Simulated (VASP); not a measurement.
# AlAs in VASP: one cell, several levels of theory, part 2 of 2

VASP 6.6.1, plane waves, PAW. Earlier steps stand in the parts before.

## 3. Single point with r2SCAN

Input file INCAR:

```
ENCUT = 520.000000
SIGMA = 0.010000
EDIFF = 1.00e-07
ALGO = Normal
METAGGA = R2SCAN
PREC = Accurate
IBRION = -1
ISIF = 2
ISMEAR = 0
NBANDS = 11
NELM = 120
NSW = 0
LASPH = .TRUE.
LCHARG = .TRUE.
LELF = .TRUE.
LWAVE = .FALSE.
LREAL = .FALSE.
```

Input file KPOINTS:

```
KPOINTS created by Atomic Simulation Environment
0
Gamma
8 8 8
0 0 0
```

Input file KPOINTS_OPT:

```
special points
6
Reciprocal
0.0000000000 0.0000000000 0.0000000000 1
-0.5000000000 -0.5000000000 0.0000000000 1
-0.3750000000 -0.3750000000 0.2500000000 1
-0.3750000000 0.0000000000 0.3750000000 1
0.0000000000 0.0000000000 0.5000000000 1
-0.5000000000 -0.2500000000 0.2500000000 1
```

Input file POSCAR:

```
Al As
 1.0000000000000000
     0.0000000000000000    2.8389246376999999    2.7537568984999998
     2.8389246376999999    0.0000000000000000    2.7537568984999998
     2.8389246376999999    2.8389246376999999    0.0000000000000000
 Al  As
   1   1
Cartesian
  0.0000000000000000  0.0000000000000000  0.0000000000000000
  1.4194623188500000  1.4194623188500000  1.3768784492499999
```

Run with:

```console
mpirun -np 1 vasp_std
```

Standard output, without the iteration lines:

```text
POSCAR found type information on POSCAR AlAs
 POSCAR found :  2 types and       2 ions
 -----------------------------------------------------------------------------
|                                                                             |
|                                                                             |
|     You enforced a specific xc type in the INCAR file but a different       |
|     I HOPE YOU KNOW WHAT YOU ARE DOING!                                     |
|                                                                             |
 -----------------------------------------------------------------------------

 LDA part: xc-table for (None), standard interpolation
 POSCAR, INCAR and KPOINTS ok, starting setup
 FFT: planning ... GRIDC
 FFT: planning ... GRID_SOFT
 FFT: planning ... GRID
 WAVECAR not read
 entering main loop
 Start KPOINTS_OPT (optional k-point list driver)
k-point batch [1-6\6]
```

OSZICAR:

```text
N       E                     dE             d eps       ncg     rms          rms(c)
DAV:   1     0.564578040245E+00    0.56458E+00   -0.30575E+03  1298   0.563E+02
DAV:   2    -0.229015694691E+02   -0.23466E+02   -0.22368E+02  1647   0.917E+01
DAV:   3    -0.239075123019E+02   -0.10059E+01   -0.10043E+01  1641   0.191E+01
DAV:   4    -0.239151311237E+02   -0.76188E-02   -0.76181E-02  1524   0.197E+00
DAV:   5    -0.239152886363E+02   -0.15751E-03   -0.15751E-03  1590   0.277E-01    0.446E+00
DAV:   6    -0.226724318823E+02    0.12429E+01   -0.62964E-01  1464   0.356E+00    0.259E+00
DAV:   7    -0.226745094059E+02   -0.20775E-02   -0.18790E-01  1414   0.202E+00    0.105E+00
DAV:   8    -0.226805895986E+02   -0.60802E-02   -0.11685E-02  1613   0.680E-01    0.200E-01
DAV:   9    -0.226804361952E+02    0.15340E-03   -0.14533E-03  1529   0.166E-01    0.134E-01
DAV:  10    -0.226804729885E+02   -0.36793E-04   -0.11962E-04  1523   0.845E-02    0.411E-02
DAV:  11    -0.226804702716E+02    0.27169E-05   -0.77332E-06  1514   0.135E-02    0.216E-02
DAV:  12    -0.226804711195E+02   -0.84795E-06   -0.44066E-06  1513   0.875E-03    0.440E-03
DAV:  13    -0.226804713223E+02   -0.20275E-06   -0.58291E-07  1460   0.329E-03    0.593E-04
DAV:  14    -0.226804712567E+02    0.65575E-07   -0.19426E-08   838   0.882E-04
   1 F= -.22680471E+02 E0= -.22680471E+02  d E =-.848992E-26
       N       E                     dE             ncg
DAV:   1     0.945313859107E+03   -0.14952E+04      132
DAV:   2     0.800723642209E+03   -0.14459E+03      175
DAV:   3     0.793501004123E+03   -0.72226E+01      183
DAV:   4     0.793454256646E+03   -0.46747E-01      162
DAV:   5     0.793453351278E+03   -0.90537E-03      147
DAV:   6     0.793453320253E+03   -0.31025E-04      178
DAV:   7     0.793453319037E+03   -0.12162E-05      164
DAV:   8     0.793453318988E+03   -0.49192E-07      159
```

Parts of OUTCAR:

```text
k-points           NKPTS =     59   k-points in BZ     NKDIM =     59   number of bands    NBANDS=     11

   NELECT =       8.0000    total number of electrons

   dimension x,y,z NGX =    30 NGY =   30 NGZ =   30
   dimension x,y,z NGXF=    60 NGYF=   60 NGZF=   60

  energy-cutoff  :      520.00
  volume of cell :       44.39
      direct lattice vectors                 reciprocal lattice vectors
     0.000000000  2.838924638  2.753756898    -0.176123027  0.176123027  0.181570131
     2.838924638  0.000000000  2.753756898     0.176123027 -0.176123027  0.181570131
     2.838924638  2.838924638  0.000000000     0.176123027  0.176123027 -0.181570131

 k-points in reciprocal lattice and weights: KPOINTS created by Atomic Simulation Env
   0.00000000  0.00000000  0.00000000       0.002
   0.12500000  0.00000000  0.00000000       0.016
   0.25000000  0.00000000  0.00000000       0.016
   0.37500000 -0.00000000  0.00000000       0.016
   0.50000000  0.00000000  0.00000000       0.008
   0.12500000  0.12500000  0.00000000       0.004
   0.25000000  0.12500000  0.00000000       0.016
   0.37500000  0.12500000  0.00000000       0.016
[... 51 more k-points ...]

 E-fermi :   4.0208

 k-point     1 :       0.0000    0.0000    0.0000
  band No.  band energies     occupation
      1      -8.5935      2.00000
      2       3.8007      2.00000
      3       3.8007      2.00000
      4       3.9511      2.00000
      5       6.7375      0.00000
      6       8.5719      0.00000
      7       8.6233      0.00000
      8       8.6233      0.00000
      9      13.1258      0.00000
     10      13.6762      0.00000
     11      13.7371      0.00000

 k-point     2 :       0.1250    0.0000    0.0000
  band No.  band energies     occupation
      1      -8.4288      2.00000
      2       2.4557      2.00000
      3       3.6181      2.00000
      4       3.7503      2.00000
      5       7.3599      0.00000
      6       8.8696      0.00000
      7       8.9130      0.00000
      8       9.1421      0.00000
      9      12.5997      0.00000
     10      13.0085      0.00000
     11      14.4440      0.00000

 k-point     3 :       0.2500    0.0000    0.0000
  band No.  band energies     occupation
      1      -7.9708      2.00000
      2       0.3970      2.00000
      3       3.2553      2.00000
      4       3.4450      2.00000
      5       7.0781      0.00000
      6       9.1878      0.00000
      7       9.3138      0.00000
      8      11.0657      0.00000
      9      12.6914      0.00000
     10      12.7842      0.00000
     11      14.1457      0.00000

 k-point     4 :       0.3750   -0.0000    0.0000
  band No.  band energies     occupation
      1      -7.3756      2.00000
      2      -1.2587      2.00000
      3       2.9630      2.00000
      4       3.2011      2.00000
      5       6.7051      0.00000
      6       8.9844      0.00000
      7       9.2455      0.00000
      8      12.3059      0.00000
      9      14.0116      0.00000
     10      14.2546      0.00000
     11      14.6571      0.00000

 k-point     5 :       0.5000    0.0000    0.0000
  band No.  band energies     occupation
      1      -7.0554      2.00000
      2      -1.9434      2.00000
      3       2.8561      2.00000
      4       3.1125      2.00000
      5       6.5672      0.00000
      6       8.8438      0.00000
      7       9.1319      0.00000
      8      12.3138      0.00000
      9      15.9150      0.00000
     10      16.2718      0.00000
     11      16.4709      0.00000

 k-point     6 :       0.1250    0.1250    0.0000
  band No.  band energies     occupation
      1      -8.3655      2.00000
      2       2.6240      2.00000
      3       3.2589      2.00000
      4       3.2589      2.00000
      5       7.8698      0.00000
      6       8.1074      0.00000
      7       9.4858      0.00000
      8       9.4858      0.00000
      9      12.1137      0.00000
     10      13.4332      0.00000
     11      14.9227      0.00000

 k-point     7 :       0.2500    0.1250    0.0000
  band No.  band energies     occupation
      1      -7.9958      2.00000
      2       0.9646      2.00000
      3       2.8312      2.00000
      4       3.0111      2.00000
      5       7.6165      0.00000
      6       8.6163      0.00000
      7      10.0784      0.00000
      8      10.1362      0.00000
      9      12.2818      0.00000
     10      13.6672      0.00000
     11      15.3982      0.00000

 k-point     8 :       0.3750    0.1250    0.0000
  band No.  band energies     occupation
      1      -7.4282      2.00000
      2      -0.7445      2.00000
      3       2.5730      2.00000
      4       2.5985      2.00000
      5       7.3417      0.00000
      6       9.0930      0.00000
      7       9.9204      0.00000
      8      10.5297      0.00000
      9      13.8680      0.00000
     10      15.0081      0.00000
     11      15.3541      0.00000

 k-point     9 :       0.5000    0.1250    0.0000
  band No.  band energies     occupation
      1      -6.9803      2.00000
      2      -1.7433      2.00000
      3       2.2327      2.00000
      4       2.5682      2.00000
      5       7.1964      0.00000
      6       8.9826      0.00000
      7       9.5390      0.00000
      8      12.2232      0.00000
      9      14.0675      0.00000
     10      16.2601      0.00000
     11      16.7149      0.00000

 k-point    10 :      -0.3750    0.1250    0.0000
  band No.  band energies     occupation
      1      -7.1072      2.00000
      2      -1.4926      2.00000
      3       2.0800      2.00000
      4       2.8114      2.00000
      5       7.3372      0.00000
      6       9.0625      0.00000
      7       9.3666      0.00000
      8      12.6595      0.00000
      9      13.7318      0.00000
     10      14.6232      0.00000
     11      16.1577      0.00000

 k-point    11 :      -0.2500    0.1250    0.0000
  band No.  band energies     occupation
      1      -7.6586      2.00000
      2      -0.1859      2.00000
      3       2.2345      2.00000
      4       3.2198      2.00000
      5       7.7120      0.00000
      6       9.3311      0.00000
      7       9.3453      0.00000
      8      11.0660      0.00000
      9      11.9741      0.00000
     10      14.4707      0.00000
     11      15.7597      0.00000

 k-point    12 :      -0.1250    0.1250    0.0000
  band No.  band energies     occupation
      1      -8.1719      2.00000
      2       1.4178      2.00000
      3       2.8482      2.00000
      4       3.5916      2.00000
      5       7.9394      0.00000
      6       8.9186      0.00000
      7       9.0296      0.00000
      8      10.1697      0.00000
      9      11.7043      0.00000
     10      13.1152      0.00000
     11      15.5677      0.00000

 k-point    13 :       0.2500    0.2500    0.0000
  band No.  band energies     occupation
      1      -7.7261      2.00000
      2       0.7258      2.00000
      3       2.3333      2.00000
      4       2.3333      2.00000
      5       6.7432      0.00000
      6       8.1384      0.00000
      7      11.3371      0.00000
      8      11.3371      0.00000
      9      12.3370      0.00000
     10      14.3543      0.00000
     11      17.4078      0.00000

 k-point    14 :       0.3750    0.2500    0.0000
  band No.  band energies     occupation
      1      -7.2397      2.00000
      2      -0.4094      2.00000
      3       1.7764      2.00000
      4       2.0290      2.00000
      5       6.6614      0.00000
      6       7.9760      0.00000
      7      11.2776      0.00000
      8      11.7113      0.00000
      9      14.5807      0.00000
     10      15.5647      0.00000
     11      17.3219      0.00000

 k-point    15 :       0.5000    0.2500    0.0000
  band No.  band energies     occupation
      1      -6.7729      2.00000
      2      -1.3304      2.00000
      3       1.0736      2.00000
      4       2.0132      2.00000
      5       6.6899      0.00000
      6       9.3522      0.00000
      7      10.9935      0.00000
      8      11.2951      0.00000
      9      15.2484      0.00000
     10      16.2086      0.00000
     11      18.0043      0.00000

 k-point    16 :      -0.3750    0.2500    0.0000
  band No.  band energies     occupation
      1      -6.7300      2.00000
      2      -1.4069      2.00000
      3       0.6712      2.00000
      4       2.2876      2.00000
      5       6.9788      0.00000
      6      10.4180      0.00000
      7      10.8722      0.00000
      8      11.9341      0.00000
      9      13.2906      0.00000
     10      13.6082      0.00000
     11      17.7743      0.00000

[... the tables of k-points 17 to 59 left out ...]

  Total        0.5084605      0.5084605      0.9874905      0.0000000      0.0000000      0.0000000
  in kB       18.3528915     18.3528915     35.6434872      0.0000000      0.0000000      0.0000000
  external PRESSURE =      24.1164234 kB  Pullay stress =       0.0000000 kB

 POSITION                                       TOTAL-FORCE (eV/Angst)
 -----------------------------------------------------------------------------------
      0.00000      0.00000      0.00000        -0.000000     -0.000000     -0.000000
      1.41946      1.41946      1.37688         0.000000      0.000000      0.000000
 -----------------------------------------------------------------------------------
    total drift:                               -0.000001     -0.000001     -0.000000

  FREE ENERGIE OF THE ION-ELECTRON SYSTEM (eV)
  ---------------------------------------------------
  free  energy   TOTEN  =       -22.6804712567 eV

  energy  without entropy=      -22.6804712567  energy(sigma->0) =      -22.68047126
```

Run time: 84 s. Hardware: 1 MPI rank of Intel Xeon Platinum 8488C, shared host; peak memory 0.19 GiB.

The levels at the points of KPOINTS_OPT are read from vasprun.xml.

Near the gap, in eV above the top of the last filled band v; c is the band after it:

```
point    v−1      v     c   c+1
    Γ  -0.15   0.00  2.79  4.62
    X  -2.54  -2.54  1.55  2.39
    U  -3.68  -2.14  2.36  5.13
    K  -3.68  -1.92  2.60  5.52
    L  -1.09  -0.84  2.62  4.89
    W  -3.44  -3.05  4.52  6.00
```

Gap with r2SCAN: 1.55 eV, valence top at Γ, conduction bottom at X. Least direct gap: 2.79 eV. Pressure: 2.41 GPa; the forces vanish within 0.01 eV/Å.

Axes a, b and c in the maps are those of this run's conventional cell (a, b, c = 4.015, 4.015, 5.508 Å).

Density in a lattice plane of the grid's cell (edges 4.01 and 5.51 Å, at 0.000 of the third edge), which holds Al and As.

Ten even steps from ' ' (-0.38 e/Å³) to '@' (0.68 e/Å³):
```
--==++++********######********++++==
====++**##%%%%%%@@%%@@%%%%%%##**++==
++++****##@@@@@@%%%%%%@@@@@@##****++
++++++**##@@@@%%==--==%%@@@@##**++++
====++**##%%@@**::  ::**@@%%##**++==
======++**##%%##==--==##%%##**++====
========++**%%%%%%%%%%%%%%**++======
----======++**##%%%%%%##**++======--
------======++****##****++======----
--------========++++++========------
----------==================--------
--------------==========------------
====------------------------------==
========----------------------======
==========------------------========
++==========--------------==========
++++==========----------==========++
====================================
--==================================
----==++++++++++++++++++++++++++==--
```
Columns run along the first of these edges and rows up along the second, over one cell in 18 and 20 even steps from the bottom left corner. Atoms in the plane (fractional): Al at (0.00, 0.00), As at (0.50, 0.75).

ELF in the same plane.

Values, 12 rows by 8 columns:
```
0.06 0.75 0.92 0.88 0.80 0.88 0.92 0.75
0.33 0.81 0.92 0.84 0.63 0.84 0.92 0.81
0.26 0.65 0.84 0.67 0.29 0.67 0.84 0.65
0.09 0.37 0.71 0.73 0.63 0.73 0.71 0.37
0.02 0.14 0.52 0.75 0.80 0.75 0.52 0.14
0.01 0.03 0.19 0.53 0.66 0.53 0.19 0.03
0.02 0.02 0.04 0.14 0.24 0.14 0.04 0.02
0.09 0.06 0.03 0.03 0.03 0.03 0.03 0.06
0.26 0.20 0.08 0.02 0.01 0.02 0.08 0.20
0.33 0.28 0.16 0.06 0.03 0.06 0.16 0.28
0.05 0.10 0.27 0.27 0.24 0.27 0.27 0.10
0.00 0.18 0.73 0.72 0.66 0.72 0.73 0.18
```
Columns run along the first of these edges and rows up along the second, over one cell in 8 and 12 even steps from the bottom left corner. Atoms in the plane (fractional): Al at (0.00, 0.00), As at (0.50, 0.75).

Both are smooth fields of the valence electrons: close to the nuclei they are not physical.

Maxima of ELF outside the ion cores: 0.94 on the Al–As line, 1.2 Å from Al.

## 4. Summary

What follows sums up all 2 parts.

| level | gap (eV) | pressure (GPa) |
| --- | --- | --- |
| PBE | 1.20 | 4.51 |
| r2SCAN | 1.55 | 2.41 |

What this shows: The gap runs from 1.20 eV (PBE) to 1.55 eV (r2SCAN). At this one volume the pressure spans 2.4 GPa (r2SCAN) to 4.5 GPa (PBE): PBE wants the largest cell and r2SCAN the smallest.
